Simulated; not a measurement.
All numbers below come from DFT PBE, scalar-relativistic, plane waves, PAW. All cells share a 420 eV cutoff and Γ-centred k meshes spaced at most about 0.3 Å⁻¹ (about 0.25 or finer for metals, 2π included). No spin polarisation.

These are static total energies at zero pressure.

**Question.** Order these relaxed structures of ZnCd5Te6 by energy, lowest first, with the energy over the lowest of them.
A. Space group Pmmm (No. 47), orthorhombic, a = 4.265 Å, b = 6.102 Å, c = 12.899 Å. Zn is surrounded by 6 Te at 2.92–3.05 Å; around Cd on a site of symmetry mm2 lie 6 Te at 3.05–3.10 Å; Cd on a site of symmetry mmm has 6 Te at 3.04–3.05 Å; Te on a site of symmetry mm2 has 6 Cd at 3.03–3.05 Å; 4 more sites not described.
B. Space group P3m1 (No. 156), trigonal, a = 4.626 Å, c = 22.730 Å. Zn is surrounded by 4 Te at 2.68–2.78 Å; Cd on its first site has 4 Te at 2.85–2.86 Å; Cd on its second site is surrounded by 4 Te at 2.85–2.86 Å; Te on its first site is surrounded by 4 Cd at 2.85–2.86 Å; 8 more sites not described.

**Answer.** B (0 meV/atom), A (199 meV/atom). Counting Te atoms around Cd and Zn (those within 1.25 times the shortest such distance or 1.15 times the sum of covalent radii, 1.27 where that leaves under three): B has Zn 4, Cd 4; A has Zn 6, Cd 6. Both come from invented guesses.

These runs have no spin–orbit coupling, which can matter for Te. Cells relaxed within their symmetry can be saddle points. Some candidate types were left out of the draw beforehand, so a known form may be missing.
